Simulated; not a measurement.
Be started in the widest void in wurtzite BN, 97 atoms, charge 0

All numbers come from an electronic-structure code (PAW, plane waves, no spin–orbit coupling) at the single k point (¼, ¼, ¼) without its symmetry partners. The atoms were relaxed with PBEsol in a fixed cell; other functionals are single points on those atoms unless said otherwise. The valence top and gap of the host come from its small cell on a dense mesh, with the band extrema sought between the mesh points, lined up by the mean potential, PBEsol gap 4.96 eV, HSE06 gap 6.52 eV.

Cell: a = 7.623 Å, b = 8.802 Å, c = 8.407 Å, α = 90.00°, β = 90.00°, γ = 90.00°.

Nearest atoms after relaxation, from the placed atom (for vacancies from the middle of the vacant sites): N at 1.55 Å, N at 1.55 Å, N at 1.57 Å, B at 1.70 Å, B at 1.79 Å, B at 1.81 Å, B at 1.81 Å, B at 1.95 Å.

Chemical potentials μ are those of reference phases of the elements at zero temperature by the same functional (the usual solids, diamond for C, grey Sn, and the molecules H2, N2, O2, F2, Cl2, Br2 and S8).

```tsv
functional	E(defect) − E(host) − Σ nμ + q·E_VBM (eV)	monopole (eV)	alignment (eV)	formation energy at E_F = VBM (eV)	moment (μB)	wall time, shared host
PBEsol	10.85	0.00	0.00	10.85	0 (no spin)	2.4 min on 8 threads of Neoverse-V1 (relaxation)
HSE06	11.48	0.00	0.00	11.48	0 (no spin)	3 min on 8 threads of Neoverse-V1
```

HSE06 one-electron levels near the gap (the ten most localised at most), from the host's valence top:

| level (eV) | spin | filling | atoms sharing it | element of the atom with most weight |
| --- | --- | --- | --- | --- |
| 0.03 | both | 2.00 | 14.5 | N |
| 4.01 | both | 2.00 | 11.1 | Be |

All elements are taken at their own reference at once; growth conditions shift these energies, within the limits that competing phases set.

One k point and a cell of this size can leave errors of several tenths of an eV in such numbers.
